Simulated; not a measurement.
## Relaxation: CrClO

The input file (plane waves):

```yaml
crystal:
  lattice:
    - [3.718216, -0.083212, 0.009489]
    - [-0.06962, 2.956593, 0.037232]
    - [0.020536, 0.096306, 7.905232]
  atoms:
    - { symbol: Cr, position: [0.283155, 0.271419, 0.103923], spin: 3.0 }
    - { symbol: Cr, position: [0.767452, 0.716964, 0.904825], spin: -3.0 }
    - { symbol: O, position: [0.22185, 0.822354, 0.981804] }
    - { symbol: O, position: [0.7367, 0.25409, 0.058734] }
    - { symbol: Cl, position: [0.256145, 0.755347, 0.337445] }
    - { symbol: Cl, position: [0.767766, 0.304939, 0.680901] }
kpoints:
  mp_grid: { grid: [5, 6, 3], shift: [0.0, 0.0, 0.0] }
magnetization:
  spin_polarized: true
scf:
  occupations: { method: fermi_dirac, width: 0.05 }
  lower_state_search: "off"
hamiltonian:
  pseudopotentials: { kind: paw }
  xc: r2scan
basis:
  ecutwfc: 500
  fft_grid_basis: typed
relax:
  max_steps: 80
  cell: { p_target: 0.0 }
  f_tol: 0.03
output:
  forces: true
  stress: true
  eigenvalues: true
  bader: false
  populations: true
  elf: true
  write_potential: true
  volumetric_format: npy
  dos:
    e_range: [-12, 8]
    de: 0.05
    projected: { site_lists: { Cl: [Cl], Cr: [Cr], O: [O] } }
checkpoint:
  read: saved_state
```

Launch command:

```bash
dft run input.yaml --threads 2 --pin off --max-ram 4096MiB --backend cpu --events-out ev --progress --plain --runs-dir out
```

Origin of the cell: a cell with some sites substituted, so it need not be a known compound.

The saved state is a converged single point of the same cell. Its moments changed on the way.

Steps («new basis» is an SCF on plane waves selected anew at the same cell):

```
step  ΔF (meV/atom)  max force component (eV/Å)  P (GPa)  volume (Å³)  SCF iterations   step was
   1            0.0                       7.509    26.95        86.84               9   accepted
   2         -295.7                       3.901    10.89        94.19              10   accepted
   3         -459.5                       0.293     0.05        98.42              11   accepted
   4         -460.7                       0.098     0.74        98.10               7   accepted
   5         -461.3                       0.031    -0.05        99.02               8   accepted
   6         -461.4                       0.003     0.00        98.92               7   accepted
   7         -462.4                       0.002     0.00        98.92               9  new basis
```

The starting structure.

Space group P1 (No. 1); the run's cell has a = 3.719 Å, b = 2.958 Å, c = 7.906 Å, α = 88.58°, β = 89.72°, γ = 92.63°. Shortest distances: Cr–O 1.67 Å, Cl–Cr 2.17 Å, O–O 2.34 Å, Cr–Cr 2.67 Å, Cl–O 2.82 Å, Cl–Cl 2.96 Å.

The relaxed structure.

Space group P2_1/m (No. 11); the run's cell has a = 3.873 Å, b = 3.193 Å, c = 7.998 Å, α = 89.85°, β = 89.98°, γ = 90.02°. Shortest distances: Cr–O 1.98 Å, Cl–Cr 2.33 Å, O–O 2.65 Å, Cl–O 2.94 Å, Cr–Cr 3.00 Å, Cl–Cl 3.19 Å.

```xyz
6
Lattice="3.8733 -0.0002 0.0002 -0.0012 3.1932 0.0035 0.0017 0.0127 7.9975" Properties=species:S:1:pos:R:3 pbc="T T T"
Cr    0.9894    0.8642    0.9154
Cr    2.9271    2.4750    7.2662
O     0.9905    2.4748    7.6695
O     2.9260    0.8644    0.5122
Cl    0.9888    2.4591    2.6095
Cl    2.9276    0.8801    5.5722
```

```yaml
Free_energy_lowered_by: 462.4 meV/atom
Volume_change: 13.90 %
Final_pressure: 0.00 GPa
Relaxation_steps_listed: 7
Formation_energy_elements_under_the_same_functional_gases_as_molecules_uncorrected: -2.011 eV/atom
Gap_on_the_mesh: 2.16 eV
Site_moments_at_the_end_small_spheres_which_read_low: Cr1 +2.4, Cr2 -2.4 μB
Total_moment: 0.00 μB
```

Caveats: the given cell is far from equilibrium, with atoms too close or a volume far off; the magnetic state was chosen at the start cell and may not be the lowest after relaxing.

Time: 2.5 min on 2 threads of AMD EPYC 9R45 96-Core Processor (Zen 5), with other jobs on the host, peak memory 0.78 GiB, from a saved density.
